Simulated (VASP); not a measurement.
# SnS2 in VASP: one cell, several levels of theory, part 3 of 3

VASP 6.6.1, plane waves, PAW.

## 4. PBEsol

The input, INCAR:

```
ENCUT = 520.000000
SIGMA = 0.010000
EDIFF = 1.00e-07
GGA = PS
PREC = Accurate
IBRION = -1
ISIF = 2
ISMEAR = 0
NBANDS = 20
NELM = 120
NSW = 0
LASPH = .TRUE.
LCHARG = .FALSE.
LWAVE = .FALSE.
LREAL = .FALSE.
```

The input, KPOINTS:

```
KPOINTS created by Atomic Simulation Environment
0
Gamma
12 12 4
0 0 0
```

The input, KPOINTS_OPT:

```
special points
9
Reciprocal
0.0000000000 0.0000000000 0.0000000000 1
0.5000000000 0.0000000000 0.0000000000 1
0.3333333333 0.3333333333 0.0000000000 1
0.0000000000 0.0000000000 0.5000000000 1
0.5000000000 0.0000000000 0.5000000000 1
0.3333333333 0.3333333333 0.5000000000 1
0.0833333333 0.0833333333 0.0000000000 1
0.5000000000 0.0000000000 0.3000000000 1
0.0000000000 -0.5000000000 0.2500000000 1
```

The input, POSCAR:

```
Sn S
 1.0000000000000000
     3.6607548093737390   -0.0000000000288034    0.0000000000000000
    -1.8303774046619250    3.1703066619581199    0.0000000000000000
     0.0000000000000000    0.0000000000000000    5.9617808852030487
 Sn  S
   1   2
Cartesian
  0.0000000000000000 -0.0000000000000000 -0.0000000000000000
  0.0000000000166299  2.1135377746291453  1.4641569522112923
  1.8303774046951846  1.0567688873001710  4.4976239329917567
```

The run uses the recommended PBE PAW datasets (26 valence electrons a neutral cell).

Started as:

```console
> mpirun -np 1 vasp_std
```

Printed to the terminal (iteration lines stand in OSZICAR):

```text
POSCAR found type information on POSCAR SnS
 POSCAR found :  2 types and       3 ions
 -----------------------------------------------------------------------------
|                                                                             |
|                                                                             |
|     You enforced a specific xc type in the INCAR file but a different       |
|     I HOPE YOU KNOW WHAT YOU ARE DOING!                                     |
|                                                                             |
 -----------------------------------------------------------------------------

 LDA part: xc-table for (Slater+PW92), standard interpolation
 POSCAR, INCAR and KPOINTS ok, starting setup
 FFT: planning ... GRIDC
 FFT: planning ... GRID_SOFT
 FFT: planning ... GRID
 WAVECAR not read
 entering main loop
 Start KPOINTS_OPT (optional k-point list driver)
k-point batch [1-9\9]
```

OSZICAR:

```text
N       E                     dE             d eps       ncg     rms          rms(c)
DAV:   1     0.211549783913E+03    0.21155E+03   -0.12464E+04  2836   0.153E+03
DAV:   2     0.953924095632E+01   -0.20201E+03   -0.19396E+03  3032   0.399E+02
DAV:   3    -0.138316925452E+02   -0.23371E+02   -0.22907E+02  3308   0.116E+02
DAV:   4    -0.147071544811E+02   -0.87546E+00   -0.87389E+00  3488   0.237E+01
DAV:   5    -0.147312464617E+02   -0.24092E-01   -0.24090E-01  3928   0.395E+00    0.850E+00
DAV:   6    -0.143072345486E+02    0.42401E+00   -0.81246E-01  4212   0.104E+01    0.591E+00
DAV:   7    -0.142738141954E+02    0.33420E-01   -0.25600E-01  3576   0.350E+00    0.161E+00
DAV:   8    -0.142706359671E+02    0.31782E-02   -0.27371E-02  3872   0.162E+00    0.605E-01
DAV:   9    -0.142706480266E+02   -0.12060E-04   -0.21431E-03  3236   0.349E-01    0.149E-01
DAV:  10    -0.142706441103E+02    0.39164E-05   -0.27761E-04  3760   0.109E-01    0.701E-02
DAV:  11    -0.142706677594E+02   -0.23649E-04   -0.37706E-05  3168   0.361E-02    0.140E-02
DAV:  12    -0.142706688617E+02   -0.11023E-05   -0.21669E-06  3564   0.103E-02    0.114E-02
DAV:  13    -0.142706699610E+02   -0.10994E-05   -0.18262E-06  3132   0.904E-03    0.269E-03
DAV:  14    -0.142706699622E+02   -0.11473E-08   -0.77228E-08  2648   0.177E-03
   1 F= -.14270670E+02 E0= -.14270670E+02  d E =-.532441E-23
       N       E                     dE             ncg
DAV:   1     0.262378905807E+04   -0.54789E+04      368
DAV:   2     0.844689285770E+03   -0.17791E+04      388
DAV:   3     0.636944363807E+03   -0.20774E+03      428
DAV:   4     0.629045870087E+03   -0.78985E+01      424
DAV:   5     0.628821493436E+03   -0.22438E+00      528
DAV:   6     0.628818584492E+03   -0.29089E-02      444
DAV:   7     0.628818461110E+03   -0.12338E-03      540
DAV:   8     0.628818460454E+03   -0.65549E-06      440
DAV:   9     0.628818460443E+03   -0.11321E-07      332
```

From OUTCAR:

```text
k-points           NKPTS =     69   k-points in BZ     NKDIM =     69   number of bands    NBANDS=     20

   NELECT =      26.0000    total number of electrons

   dimension x,y,z NGX =    28 NGY =   28 NGZ =   48
   dimension x,y,z NGXF=    56 NGYF=   56 NGZF=   96

  energy-cutoff  :      520.00
  volume of cell :       69.19
      direct lattice vectors                 reciprocal lattice vectors
     3.660754809 -0.000000000  0.000000000     0.273167708  0.157713450  0.000000000
    -1.830377405  3.170306662  0.000000000     0.000000000  0.315426899  0.000000000
     0.000000000  0.000000000  5.961780885     0.000000000  0.000000000  0.167735115

 k-points in reciprocal lattice and weights: KPOINTS created by Atomic Simulation Env
   0.00000000  0.00000000  0.00000000       0.002
   0.08333333  0.00000000  0.00000000       0.010
   0.16666667  0.00000000  0.00000000       0.010
   0.25000000 -0.00000000  0.00000000       0.010
   0.33333333  0.00000000  0.00000000       0.010
   0.41666667  0.00000000  0.00000000       0.010
   0.50000000 -0.00000000  0.00000000       0.005
   0.08333333  0.08333333  0.00000000       0.010
[... 61 more k-points ...]

 E-fermi :   4.4392

 k-point     1 :       0.0000    0.0000    0.0000
  band No.  band energies     occupation
      1     -16.4350      2.00000
      2     -16.4350      2.00000
      3     -16.3938      2.00000
      4     -16.3651      2.00000
      5     -16.3651      2.00000
      6      -9.3720      2.00000
      7      -7.3174      2.00000
      8      -1.1875      2.00000
      9       3.7396      2.00000
     10       3.7396      2.00000
     11       4.0421      2.00000
     12       4.0421      2.00000
     13       4.3609      2.00000
     14       6.2323      0.00000
     15       7.9008      0.00000
     16       9.7191      0.00000
     17       9.7191      0.00000
     18      13.1892      0.00000
     19      13.8428      0.00000
     20      13.8428      0.00000

 k-point     2 :       0.0833    0.0000    0.0000
  band No.  band energies     occupation
      1     -16.4394      2.00000
      2     -16.4308      2.00000
      3     -16.3906      2.00000
      4     -16.3680      2.00000
      5     -16.3648      2.00000
      6      -9.2940      2.00000
      7      -7.2624      2.00000
      8      -1.1686      2.00000
      9       3.0229      2.00000
     10       3.4482      2.00000
     11       3.7537      2.00000
     12       4.1845      2.00000
     13       4.3627      2.00000
     14       6.7015      0.00000
     15       8.3167      0.00000
     16       9.5074      0.00000
     17       9.8750      0.00000
     18      13.1548      0.00000
     19      13.4445      0.00000
     20      13.9383      0.00000

 k-point     3 :       0.1667    0.0000    0.0000
  band No.  band energies     occupation
      1     -16.4529      2.00000
      2     -16.4207      2.00000
      3     -16.3832      2.00000
      4     -16.3729      2.00000
      5     -16.3626      2.00000
      6      -9.0636      2.00000
      7      -7.1115      2.00000
      8      -1.1560      2.00000
      9       1.8786      2.00000
     10       2.9823      2.00000
     11       3.0057      2.00000
     12       4.2669      2.00000
     13       4.3225      2.00000
     14       7.1987      0.00000
     15       8.7321      0.00000
     16       9.7907      0.00000
     17      10.2290      0.00000
     18      12.2034      0.00000
     19      13.3135      0.00000
     20      14.1402      0.00000

 k-point     4 :       0.2500   -0.0000    0.0000
  band No.  band energies     occupation
      1     -16.4730      2.00000
      2     -16.4106      2.00000
      3     -16.3875      2.00000
      4     -16.3635      2.00000
      5     -16.3559      2.00000
      6      -8.6945      2.00000
      7      -6.9106      2.00000
      8      -1.3138      2.00000
      9       0.9476      2.00000
     10       2.2399      2.00000
     11       2.5267      2.00000
     12       4.1983      2.00000
     13       4.2449      2.00000
     14       6.9147      0.00000
     15       8.9742      0.00000
     16      10.5150      0.00000
     17      10.6131      0.00000
     18      11.5318      0.00000
     19      13.0503      0.00000
     20      14.4426      0.00000

 k-point     5 :       0.3333    0.0000    0.0000
  band No.  band energies     occupation
      1     -16.4941      2.00000
      2     -16.4054      2.00000
      3     -16.3954      2.00000
      4     -16.3495      2.00000
      5     -16.3441      2.00000
      6      -8.2206      2.00000
      7      -6.7447      2.00000
      8      -1.7884      2.00000
      9       0.4403      2.00000
     10       1.7437      2.00000
     11       2.1576      2.00000
     12       3.9452      2.00000
     13       4.1791      2.00000
     14       6.4244      0.00000
     15       8.9933      0.00000
     16      10.5881      0.00000
     17      10.6716      0.00000
     18      11.5630      0.00000
     19      13.5914      0.00000
     20      14.5471      0.00000

 k-point     6 :       0.4167    0.0000    0.0000
  band No.  band energies     occupation
      1     -16.5098      2.00000
      2     -16.4040      2.00000
      3     -16.4011      2.00000
      4     -16.3390      2.00000
      5     -16.3329      2.00000
      6      -7.7242      2.00000
      7      -6.7210      2.00000
      8      -2.2978      2.00000
      9       0.1286      2.00000
     10       1.6653      2.00000
     11       1.9200      2.00000
     12       3.6094      2.00000
     13       4.1203      2.00000
     14       6.1065      0.00000
     15       8.8474      0.00000
     16      10.3997      0.00000
     17      10.5496      0.00000
     18      11.8330      0.00000
     19      14.2690      0.00000
     20      14.9609      0.00000

 k-point     7 :       0.5000   -0.0000    0.0000
  band No.  band energies     occupation
      1     -16.5156      2.00000
      2     -16.4038      2.00000
      3     -16.4031      2.00000
      4     -16.3352      2.00000
      5     -16.3284      2.00000
      6      -7.4473      2.00000
      7      -6.7965      2.00000
      8      -2.5015      2.00000
      9      -0.0054      2.00000
     10       1.7270      2.00000
     11       1.8383      2.00000
     12       3.4297      2.00000
     13       4.0976      2.00000
     14       6.0050      0.00000
     15       8.7753      0.00000
     16      10.2985      0.00000
     17      10.5231      0.00000
     18      11.9201      0.00000
     19      14.5624      0.00000
     20      15.1810      0.00000

 k-point     8 :       0.0833    0.0833    0.0000
  band No.  band energies     occupation
      1     -16.4473      2.00000
      2     -16.4251      2.00000
      3     -16.3844      2.00000
      4     -16.3726      2.00000
      5     -16.3633      2.00000
      6      -9.1397      2.00000
      7      -7.1592      2.00000
      8      -1.1516      2.00000
      9       2.3334      2.00000
     10       2.6367      2.00000
     11       3.8044      2.00000
     12       3.9337      2.00000
     13       4.3730      2.00000
     14       7.1611      0.00000
     15       8.8841      0.00000
     16       9.3176      0.00000
     17      10.1969      0.00000
     18      12.5034      0.00000
     19      13.2307      0.00000
     20      14.1932      0.00000

 k-point     9 :       0.1667    0.0833    0.0000
  band No.  band energies     occupation
      1     -16.4623      2.00000
      2     -16.4174      2.00000
      3     -16.3816      2.00000
      4     -16.3728      2.00000
      5     -16.3571      2.00000
      6      -8.8391      2.00000
      7      -6.9818      2.00000
      8      -1.2171      2.00000
      9       1.3864      2.00000
     10       1.9786      2.00000
     11       3.1986      2.00000
     12       3.8927      2.00000
     13       4.3401      2.00000
     14       7.2267      0.00000
     15       9.1986      0.00000
     16       9.8971      0.00000
     17      10.5860      0.00000
     18      11.8089      0.00000
     19      12.6858      0.00000
     20      14.4736      0.00000

 k-point    10 :       0.2500    0.0833    0.0000
  band No.  band energies     occupation
      1     -16.4815      2.00000
      2     -16.4113      2.00000
      3     -16.3892      2.00000
      4     -16.3619      2.00000
      5     -16.3454      2.00000
      6      -8.4145      2.00000
      7      -6.7934      2.00000
      8      -1.5537      2.00000
      9       0.6934      2.00000
     10       1.5818      2.00000
     11       2.5283      2.00000
     12       3.7843      2.00000
     13       4.2085      2.00000
     14       6.8247      0.00000
     15       9.3786      0.00000
     16      10.3913      0.00000
     17      10.9209      0.00000
     18      11.3829      0.00000
     19      12.7669      0.00000
     20      14.6142      0.00000

[... the tables of k-points 11 to 69 left out ...]

  Total       -0.0841951     -0.0841951      0.2352903     -0.0000000      0.0000000     -0.0000000
  in kB       -1.9496167     -1.9496167      5.4483707     -0.0000000      0.0000000     -0.0000000
  external PRESSURE =       0.5163791 kB  Pullay stress =       0.0000000 kB

 POSITION                                       TOTAL-FORCE (eV/Angst)
 -----------------------------------------------------------------------------------
      0.00000      0.00000      0.00000         0.000000      0.000000      0.000000
      0.00000      2.11354      1.46416        -0.000000     -0.000000      0.061051
      1.83038      1.05677      4.49762         0.000000      0.000000     -0.061051
 -----------------------------------------------------------------------------------
    total drift:                               -0.000000      0.000000     -0.000000

  FREE ENERGIE OF THE ION-ELECTRON SYSTEM (eV)
  ---------------------------------------------------
  free  energy   TOTEN  =       -14.2706699622 eV

  energy  without entropy=      -14.2706699622  energy(sigma->0) =      -14.27066996
```

Wall time 82 s (1 MPI rank of Intel Xeon Platinum 8488C, shared host); peak memory 0.27 GiB.

The levels at the points of KPOINTS_OPT are read from vasprun.xml.

Near the gap, in eV above the top of the last filled band v; c is the band after it:

```tsv
point	v−1	v	c	c+1
Γ	-0.33	-0.01	1.86	3.53
M	-0.94	-0.28	1.63	4.40
K	-1.30	-1.30	2.07	6.93
A	-0.21	-0.21	2.98	3.59
L	-0.68	-0.58	1.44	4.63
H	-0.35	-0.35	3.01	5.38
```

The PBEsol gap is 1.38 eV and indirect ((0.08, 0.08, 0.00) to (0.50, 0.00, 0.30)), with 1.83 eV as the least direct one. Pressure: 0.05 GPa, and the largest force is 0.061 eV/Å, on atom 2 (S).

## 5. What came out

This closing draws on all 3 parts.

| level | gap (eV) | pressure (GPa) | largest force (eV/Å) |
| --- | --- | --- | --- |
| PBE | 1.47 | 2.97 | 0.215 |
| LDA | 1.30 | -1.71 | 0.039 |
| PBEsol | 1.38 | 0.05 | 0.061 |

What this shows: The gap runs from 1.30 eV (LDA) to 1.47 eV (PBE). Spin-orbit coupling is left out, though the cell holds Sn (Z = 50); in an element this heavy it can shift bands and gaps by tenths of an eV. At this one volume the pressure spans -1.7 GPa (LDA) to 3.0 GPa (PBE): PBE wants the largest cell and LDA the smallest. Forces up to 0.21 eV/Å (PBE) show atoms off their equilibrium places at that level; the least is 0.039 eV/Å (LDA).
